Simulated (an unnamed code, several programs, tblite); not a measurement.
Energy against volume for an ordered 6-atom cell of LaY2As3 on the rocksalt lattice (I4/mmm), at fixed shape and fractional coordinates, computed by several methods (PBE and r2SCAN, where shown, with plane waves in the unnamed code); the cell shown is that of r2SCAN. With free coordinates or axes held, a curve is too stiff, and on another method's shape its minimum isn't the method's own volume. Space group I4/mmm (No. 139), tetragonal; a = 4.222 Å, c = 17.834 Å in the conventional setting, 26.49 Å³ an atom. Y is surrounded by 6 As at 2.89–3.00 Å; As is surrounded by 5 Y at 2.89–2.99 Å and 1 La at 3.04 Å; As is surrounded by 4 La at 2.99 Å and 2 Y at 3.00 Å; La is surrounded by 6 As at 2.99–3.04 Å. The structure was generated, not taken from experiment, and needn't be the ground state; spin polarisation is off. Energies count from each curve's lowest point; fits are third-order Birch-Murnaghan.

```
Y As La
1.0
    -2.11082    2.11082    8.91719
     2.11082   -2.11082    8.91719
     2.11082    2.11082   -8.91719
Y As La
2 3 1
Direct
  0.83201 0.83201 0.00000
  0.16799 0.16799 0.00000
  0.67021 0.67021 0.00000
  0.00000 0.00000 0.00000
  0.32979 0.32979 0.00000
  0.50000 0.50000 0.00000
```

Question: PBE, on the shape of its own relaxed cell, gives
```tsv
V (Å³/atom)	E (meV/atom)
24.871	23.58
25.665	5.57
26.458	0.00
27.252	5.10
28.046	19.34
```
What equilibrium volume and bulk modulus follow?

Answer: V₀ = 26.46 Å³ an atom and B₀ = 72 GPa.

light PBE (260 eV, its own mesh), on the shape of the cell shown:

| V (Å³/atom) | E (meV/atom) |
| --- | --- |
| 24.368 | 41.58 |
| 25.428 | 12.28 |
| 26.487 | 0.00 |
| 27.547 | 9.03 |
| 28.606 | 36.50 |
| 29.666 | 77.45 |

The points scatter about a smooth fit, as a low cutoff and a light mesh can make them, so no fit is quoted.

GFN1-xTB (tblite), on the shape of the cell shown, as a cluster of 48 atoms at the zone centre:
```csv
V (Å³/atom),E (meV/atom)
23.309,0.00
24.898,117.95
26.487,217.48
28.077,307.09
29.666,401.64
```
The lowest point is an end point, so the minimum isn't bracketed.

Question: r2SCAN, on the shape of its own relaxed cell, gives

| V (Å³/atom) | E (meV/atom) |
| --- | --- |
| 24.898 | 25.27 |
| 25.693 | 6.03 |
| 26.487 | 0.00 |
| 27.282 | 5.41 |
| 28.077 | 20.64 |

What equilibrium volume and bulk modulus follow?

Answer: V₀ = 26.49 Å³ an atom and B₀ = 77 GPa.

Wall time of the runs, where recorded: PBE single point in the unnamed code (11 runs, 6 atoms), 1.2 to 9.7 s each on 2 threads; r2SCAN single point in the unnamed code (5 runs, 6 atoms), 17 to 21 s each on 2 threads. They ran on Intel Xeon Platinum 8488C (Sapphire Rapids). The times give a sense of scale, and aren't a controlled comparison. The hosts were shared with other jobs. The unnamed code was a development build.
